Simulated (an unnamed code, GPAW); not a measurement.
TlAgS2: PBE in single-zeta orbitals, run from Python

These are simulated results from GPAW 26.7.0, not measurements. The cell was built from a prototype and was relaxed with r2SCAN in plane waves (unnamed code). It may be hypothetical. All runs are without spin polarisation.

It is trigonal, R3m (No. 160); a = 4.198 Å, c = 20.342 Å in the conventional setting, 25.87 Å³ an atom. Around Ag lie 4 S at 2.49–2.63 Å; around Tl lie 4 S at 2.49–2.66 Å; around S lie 1 Tl at 2.49 Å and 3 Ag at 2.49 Å; around S lie 1 Ag at 2.63 Å and 3 Tl at 2.66 Å.

The basis is minimal: single zeta, one radial function for each shell that the log's basis lists. It describes the filled bands fairly and the empty ones poorly.

Input script:

```python
import json
from ase import Atoms
from gpaw import GPAW, PW, FermiDirac

atoms = Atoms(['Ag', 'Tl', 'S', 'S'],
              cell=[[2.098895, 1.211798, 6.78063], [-2.098895, 1.211798, 6.78063], [-0.0, -2.423595, 6.78063]],
              scaled_positions=[[1.008335, 0.008335, 0.008335], [0.492307, 0.492307, 0.492307], [0.370097, 0.370097, 0.370097], [0.87926, 0.87926, 0.87926]],
              pbc=True)
calc = GPAW(mode='lcao', basis='sz(dzp)', h=0.2, xc='PBE', kpts={'size': (6, 6, 6), 'gamma': True},
            occupations=FermiDirac(0.02), maxiter=100, legacy_gpaw=True, txt='gpaw.txt')
atoms.calc = calc
res = {'energy': atoms.get_potential_energy(force_consistent=True)}
res['electrons'] = calc.get_number_of_electrons()
res['k'] = calc.get_ibz_k_points().tolist()
res['levels'] = [calc.get_eigenvalues(kpt=i).tolist() for i in range(len(res['k']))]
points = [[0.0, 0.0, 0.0], [-0.5, -0.5, -0.5], [-0.5, -0.187959, -0.812041], [-0.187959, 0.187959, -0.5], [0.0, 0.0, -0.5], [0.0, 0.34398, -0.34398], [-0.34398, 0.0, -0.65602], [-0.5, 0.0, -0.5], [-0.15, 0.0, -0.15]]
bands = calc.fixed_density(kpts=points, symmetry='off', txt='bands.txt')
res['points'] = [bands.get_eigenvalues(kpt=i).tolist() for i in range(len(points))]
json.dump(res, open('results.json', 'w'))
print('free energy (eV):', round(res['energy'], 5))
```

Command: `python run.py`.

The log gpaw.txt, trimmed of paths, versions and times, then the last line on the terminal. An iter line gives the energy in eV and the logarithms of the changes of orbitals (plane waves alone) and density (c: converged):

```
___ ___ ___ _ _ _
 |   |   |_  | | | |

 | | | | | . | | | |

 |__ |  _|___|_____|  26.7.0
 |___|_|

Input parameters:
  basis: sz(dzp)
  h: 0.2
  kpts: {gamma: True,
         size: (6, 6, 6)}
  maxiter: 100
  mode: lcao
  occupations: {fixmagmom: False,
                name: fermi-dirac,
                width: 0.02}
  xc: PBE

System changes: positions, numbers, cell, pbc, initial_charges, initial_magmoms

Initialize ...

species:
  Ag:
    name:    Silver
    Z:       47.0
    valence: 17
    core:    30
    charge:  0.0  # [|e|]
    compensation charges:
      type: gauss
      rc: 0.40  # [Å]
      lmax: 2
    cutoffs:
      filter: 2.35  # [Å]
      core: 2.19  # [Å]
    projectors
    | kind |    occ | energy [eV] | rcut [Å] |

    |------|--------|-------------|----------|

    |   5s |  1.000 |      -4.401 |    1.286 |

    |   4p |  6.000 |     -58.577 |    1.328 |

    |   5p |  0.000 |      -0.738 |    1.328 |

    |   4d | 10.000 |      -7.446 |    1.180 |

    |    s |        |      22.811 |    1.286 |

    |    d |        |      19.766 |    1.180 |

    LCAO basis set for Ag:
      Name: sz(dzp)
      Number of radial functions: 4
      Number of spherical harmonics: 12
        l=0, rc=9.2812 Bohr: 5s-sz confined orbital
        l=1, rc=3.3750 Bohr: 4p-sz confined orbital
        l=1, rc=14.2344 Bohr: 5p-sz confined orbital
        l=2, rc=5.4531 Bohr: 4d-sz confined orbital
      Number of RI-basis functions 0

  Tl:
    name:    Thallium
    Z:       81.0
    valence: 13
    core:    68
    charge:  0.0  # [|e|]
    compensation charges:
      type: gauss
      rc: 0.38  # [Å]
      lmax: 2
    cutoffs:
      filter: 2.11  # [Å]
      core: 2.55  # [Å]
    projectors
    | kind |    occ | energy [eV] | rcut [Å] |

    |------|--------|-------------|----------|

    |   6s |  2.000 |      -9.493 |    1.212 |

    |   6p |  1.000 |      -2.379 |    1.270 |

    |   5d | 10.000 |     -15.517 |    1.191 |

    |    s |        |      17.718 |    1.212 |

    |    p |        |      24.832 |    1.270 |

    |    d |        |      11.695 |    1.191 |

    LCAO basis set for Tl:
      Name: sz(dzp)
      Number of radial functions: 3
      Number of spherical harmonics: 9
        l=0, rc=7.3438 Bohr: 6s-sz confined orbital
        l=1, rc=11.0312 Bohr: 6p-sz confined orbital
        l=2, rc=4.8750 Bohr: 5d-sz confined orbital
      Number of RI-basis functions 0

  S:
    name:    Sulfur
    Z:       16.0
    valence: 6
    core:    10
    charge:  0.0  # [|e|]
    compensation charges:
      type: gauss
      rc: 0.24  # [Å]
      lmax: 2
    cutoffs:
      filter: 1.77  # [Å]
      core: 1.66  # [Å]
    projectors
    | kind |    occ | energy [eV] | rcut [Å] |

    |------|--------|-------------|----------|

    |   3s |  2.000 |     -17.254 |    0.974 |

    |   3p |  4.000 |      -7.008 |    0.979 |

    |    s |        |       9.957 |    0.974 |

    |    p |        |      20.203 |    0.979 |

    |    d |        |       0.000 |    0.900 |

    LCAO basis set for S:
      Name: sz(dzp)
      Number of radial functions: 2
      Number of spherical harmonics: 4
        l=0, rc=5.5156 Bohr: 3s-sz confined orbital
        l=1, rc=6.9375 Bohr: 3p-sz confined orbital
      Number of RI-basis functions 0

Reference energy: -716358.046420  # eV

Spin-paired calculation

Convergence criteria:
 Maximum [total energy] change in last 3 cyles: 0.0005 eV / valence electron
 Maximum integral of absolute [dens]ity change: 0.0001 electrons / valence electron
 Maximum integral of absolute [eigenst]ate change: 4e-08 eV^2 / valence electron
 Maximum number of scf [iter]ations: 100
 (Square brackets indicate name in SCF output, whereas a 'c' in
 the SCF output indicates the quantity has converged.)

Symmetries present (total): 2

  ( 1  0  0)  ( 0  1  0)
  ( 0  1  0)  ( 1  0  0)
  ( 0  0  1)  ( 0  0  1)

216 k-points: 6 x 6 x 6 Monkhorst-Pack grid + [1/12,1/12,1/12]
68 k-points in the irreducible part of the Brillouin zone
       k-points in crystal coordinates                weights
   0:     0.00000000    0.00000000    0.00000000          1/216
   1:     0.00000000    0.00000000    0.16666667          2/216
   2:     0.00000000    0.00000000    0.33333333          2/216
   3:     0.00000000    0.00000000    0.50000000          1/216
   4:     0.16666667   -0.16666667    0.00000000          2/216
   5:     0.16666667   -0.16666667    0.16666667          4/216
   6:     0.16666667   -0.16666667    0.33333333          4/216
   7:     0.16666667   -0.16666667    0.50000000          2/216
   8:     0.16666667    0.00000000   -0.33333333          4/216
   9:     0.16666667    0.00000000   -0.16666667          4/216
          ...
  67:     0.50000000    0.50000000    0.50000000          1/216

Wave functions: LCAO
  Diagonalizer: Serial LAPACK
  Atomic Correction: dense with blas
  Data-type: complex

Occupation numbers: Fermi-Dirac:
  width: 0.0200  # eV

Eigensolver
   LCAO using direct dense diagonalizer

Densities:
  Coarse grid: 16*16*16 grid
  Fine grid: 32*32*32 grid
  Total Charge: 0.000000

Density mixing:
  Method: separate
  Backend: msr1
  Linear mixing parameter: 0.05
  old densities: 10
  Width of damping distribution: 1.1
  Damping of long wavelength oscillations: 20

Hamiltonian:
  XC and Coulomb potentials evaluated on a 32*32*32 grid
  Using the PBE Exchange-Correlation functional
  Interpolation: tri-quintic (5. degree polynomial)
  Poisson solver: FastPoissonSolver using
    Stencil: 12*3+1=37 point O(h^6) finite-difference Laplacian
    FFT axes: [np.int64(0), np.int64(1), np.int64(2)]
    FST axes: []

XC parameters: PBE with 2 nearest neighbor stencil

Total number of cores used: 1

Number of atoms: 4
Number of atomic orbitals: 29
Number of bands in calculation: 29
Number of valence electrons: 42
Bands to converge: occupied
Positions:
   0 Ag     2.098895    1.211798    6.950180    ( 0.0000,  0.0000,  0.0000)
   1 Tl     0.000000    0.000000   10.014455    ( 0.0000,  0.0000,  0.0000)
   2 S     -0.000000    0.000000    7.528472    ( 0.0000,  0.0000,  0.0000)
   3 S     -0.000000    0.000001   17.885810    ( 0.0000,  0.0000,  0.0000)

Unit cell:
           periodic     x           y           z      points  spacing
  1. axis:    yes    2.098895    1.211798    6.780630    16     0.2237
  2. axis:    yes   -2.098895    1.211798    6.780630    16     0.2237
  3. axis:    yes   -0.000000   -2.423595    6.780630    16     0.2237

  Lengths:   7.200747   7.200747   7.200747
  Angles:   33.893520  33.893520  33.893518

Effective grid spacing dv^(1/3) = 0.2934

iter:   1    -6.743272        c
iter:   2    -6.571886        c -1.35
iter:   3    -6.113260        c -1.39
iter:   4    -6.137943        c -1.95
iter:   5    -6.046205        c -1.88
iter:   6    -6.042617        c -2.42
iter:   7    -6.041573c       c -2.78
iter:   8    -6.041407c       c -3.19
iter:   9    -6.041356c       c -3.45
iter:  10    -6.041358c       c -4.29c

Converged after 10 iterations.

Energy contributions relative to reference atoms: (reference = -716358.046420)

Kinetic:        +72.652221
Potential:      -69.110448
External:        +0.000000
XC:             -17.094922
Entropy (-ST):   -0.002587
Local:           +7.513083
SIC:             +0.000000
--------------------------
Free energy:     -6.042652
Extrapolated:    -6.041358

Showing only first 2 kpts
 Kpt  Band  Eigenvalues  Occupancy
  0    19      4.14589    2.00000
  0    20      5.12718    0.00000
  0    21      5.12718    0.00000
  0    22      7.33626    0.00000

  1    19      3.96361    2.00000
  1    20      4.75515    1.93902
  1    21      4.80716    1.40491
  1    22      8.05822    0.00000

Fermi level: 4.82434

No gap
No difference between direct/indirect transitions

free energy (eV): -6.04265
```

The gap in the log is over the mesh alone; results.json adds the listed points. PBE in single-zeta orbitals gives no gap (an overlap of 0.32 eV at the points read). On the same cell, plane-wave PBE (unnamed code, 8×8×8 k points and the special points) gives no gap (an overlap of 0.26 eV at the points read) and r2SCAN no gap (an overlap of 0.27 eV at the points read); on shared hosts these took about 16 and 46 core-seconds on the 4-atom cell. Spin-orbit coupling, left out in all these runs, can cut or reorder the gap by tenths of an eV, up to about 1 eV with Pb or Bi.

No spin-orbit coupling is included; it can move band edges with weight on the heavy atoms by tenths of an eV.
